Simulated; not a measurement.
Structure: Cs2AgInBr6 built on the elpasolite prototype, at its r2SCAN minimum. The symmetry is Fm-3m (No. 225, cubic); conventional cell a = 11.068 Å, 33.90 Å³ an atom. Around Cs lie 12 Br at 3.91 Å; around Ag lie 6 Br at 2.83 Å; around In lie 6 Br at 2.70 Å; around Br lie 1 In at 2.70 Å and 1 Ag at 2.83 Å and 4 Cs at 3.91 Å.

```
Cs Ag In Br
1.0
     0.00000    5.53410    5.53410
     5.53410    0.00000    5.53410
     5.53410    5.53410    0.00000
Cs Ag In Br
2 1 1 6
Cartesian
  2.7671 2.7671 2.7671
  8.3012 8.3012 8.3012
  0.0000 0.0000 0.0000
  5.5341 5.5341 5.5341
  8.2351 5.5341 5.5341
  5.5341 2.8332 5.5341
  5.5341 8.2351 5.5341
  2.8332 5.5341 5.5341
  5.5341 5.5341 8.2351
  5.5341 5.5341 2.8332
```

4 runs of the program on this cell differ in the functional (and in the settings that go with it). Levels are in eV from each run's valence top; v1 is the last filled band, c1 the first empty one.

Run A, mean stress +0.5 GPa (compression positive):
```tsv
point	v4	v3	v2	v1	c1	c2
Γ	-0.57	-0.57	0.00	0.00	1.73	6.07
X	-1.04	-1.04	-0.59	0.00	4.43	7.07
U	-1.03	-0.98	-0.75	-0.28	4.38	5.90
L	-0.81	-0.81	-0.56	-0.56	3.61	4.91
W	-0.85	-0.85	-0.80	-0.50	4.46	6.01
```

Run B, mean stress +1.1 GPa (compression positive):
```tsv
point	v4	v3	v2	v1	c1	c2
Γ	-0.52	-0.52	0.00	0.00	0.24	4.54
X	-0.91	-0.91	-0.54	-0.01	2.92	5.21
U	-0.91	-0.87	-0.69	-0.27	2.87	4.18
L	-0.78	-0.78	-0.50	-0.50	2.09	3.24
W	-0.80	-0.78	-0.78	-0.46	2.95	4.27
```

Run C, mean stress +0.5 GPa (compression positive):
```tsv
point	v4	v3	v2	v1	c1	c2
Γ	-0.56	-0.56	0.00	0.00	1.35	5.67
X	-1.04	-1.04	-0.58	0.00	4.01	6.69
U	-1.03	-0.98	-0.74	-0.29	3.97	5.51
L	-0.80	-0.80	-0.56	-0.56	3.20	4.52
W	-0.84	-0.84	-0.80	-0.51	4.05	5.62
```

Run D, mean stress +3.3 GPa (compression positive):
```tsv
point	v4	v3	v2	v1	c1	c2
Γ	-0.65	-0.65	-0.01	-0.01	8.31	12.14
X	-1.29	-1.29	-0.66	0.00	10.91	13.81
U	-1.19	-1.15	-0.86	-0.31	10.86	12.91
L	-0.83	-0.83	-0.68	-0.68	10.12	11.82
W	-0.98	-0.98	-0.75	-0.59	10.95	13.08
```

Q: Match the runs to PBE, HSE06, DDH-PBE0, Hartree-Fock.

A: A is DDH-PBE0, B is PBE, C is HSE06, D is Hartree-Fock. In order of the gap: PBE 0.24, HSE06 1.35, DDH-PBE0 1.73, Hartree-Fock 8.31 eV.

(Calculated; spin-unpolarised; the phase may be known or hypothetical.)

No spin-orbit coupling is included; it can move band edges with weight on the heavy atoms by tenths of an eV.

The stress of a hybrid is loosely converged in these runs.

The meshes of the hybrids are coarse, so their gaps aren't converged to the digits shown.

The PAW potentials are those of the set soft_1; totals can't be set beside those of other sets.

Timing: 7 timed runs behind this (inputs of 10 atoms) needed 10 s to 2.7 min of wall time each (median 80 s), on 4 threads of Intel Xeon Platinum 8375C (Ice Lake). For example: PBE band structure, 10 s; PBE relaxation, 20 s; r2SCAN relaxation, 34 s; HSE06 single point, 80 s. Launch command: `dft run input.yaml --threads 4 --pin off --max-ram 7372MiB --backend cpu --events-out ev --progress --plain --runs-dir out`. This isn't a like-for-like benchmark. The hosts were shared, so the times are rough. The program was a development build.
